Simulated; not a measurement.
Level of theory: DFT PBE, scalar-relativistic, plane waves, PAW. All cells share a 420 eV cutoff and Γ-centred k meshes spaced about 0.3 Å⁻¹ or finer (0.25 for metals, 2π included). No spin polarisation.

All energies are static (0 K, no zero-point motion).

Two relaxed structures of La3Hf2O3:

A.

```
CELL_PARAMETERS angstrom
3.01773 1.74229 6.81363
-3.01773 1.74229 6.81363
0.00000 -3.48458 6.81363
ATOMIC_POSITIONS crystal
La 0.50000 0.50000 0.50000
La 0.12323 0.12323 0.12323
La 0.87677 0.87677 0.87677
Hf 0.28982 0.28982 0.28982
Hf 0.71018 0.71018 0.71018
O 0.50000 0.50000 0.00000
O 0.00000 0.50000 0.50000
O 0.50000 0.00000 0.50000
```

B.

```
CELL_PARAMETERS angstrom
3.41987 1.97446 4.13212
-3.41987 1.97446 4.13212
0.00000 -3.94892 4.13212
ATOMIC_POSITIONS crystal
La 0.50000 0.50000 0.00000
La 0.00000 0.50000 0.50000
La 0.50000 0.00000 0.50000
Hf 0.11436 0.11436 0.11436
Hf 0.88564 0.88564 0.88564
O 0.00000 0.00000 0.50000
O 0.50000 0.00000 0.00000
O 0.00000 0.50000 0.00000
```

Question: Which form is favoured at zero pressure, and by what margin per atom?

Answer: B is lower, by 287 meV/atom. A has space group R-3m (No. 166), 26.9 Å³/atom and no gap on its mesh; B has space group R-3m (No. 166), 20.9 Å³/atom and no gap. Counting O atoms around Hf and La (those within 1.25 times the shortest such distance or 1.15 times the sum of covalent radii, 1.27 where that leaves under three; the shortest distance is added where it exceeds 1.18 times the sum of covalent radii; a slash parts the counts of unlike sites), A has La 6 from 3.8 Å/6+3 from 3.9 Å, Hf 3 and B has La 4, Hf 3. The denser one is the lower, and pressure would at first widen the difference. In A, La on a site of symmetry -3m has 6 La at 3.60 Å and 6 O at 3.83 Å; around Hf lie 3 O at 1.96 Å, 1 La at 3.41 Å and 3 La at 3.85 Å; O is surrounded by 2 Hf at 1.96 Å, 4 O at 3.02 Å and 6 La at 3.83–3.93 Å; 1 more site not described. In B, La has 4 O at 2.86 Å, 2 Hf at 3.36 Å, 4 La at 3.42 Å and 4 Hf at 3.70 Å; around Hf lie 3 O at 2.08 Å, 1 Hf at 2.84 Å, 3 La at 3.36 Å and 6 La at 3.70 Å; around O lie 2 Hf at 2.08 Å and 4 La at 2.86 Å. Both come from trial cells of a structure search.

These runs have no spin–orbit coupling, which can matter for Hf. In R-3m at 26.9 Å³/atom, R-3m at 20.9 Å³/atom an odd number of electrons in the primitive cell allows no gap without spin; a larger cell or a magnetic state could open one. A magnetic state wasn't ruled out in cells without spin, among them R-3m at 26.9 Å³/atom, R-3m at 20.9 Å³/atom. Cells relaxed within their symmetry can be saddle points.

Wall times, where recorded: PBE cell relaxation (2 runs, 8 atoms), 3 to 4.5 min each on one thread; PBE phonon run, 6.6 min on 3 threads. They ran on Arm Neoverse V2. Launch command of the longest: `dft run input.yaml --threads 3 --pin off --max-ram 7680MiB --backend cpu --events-out ev --progress --plain --runs-dir out`. The times give a sense of scale, and aren't a controlled comparison. The hosts were shared, and the program was a development build.
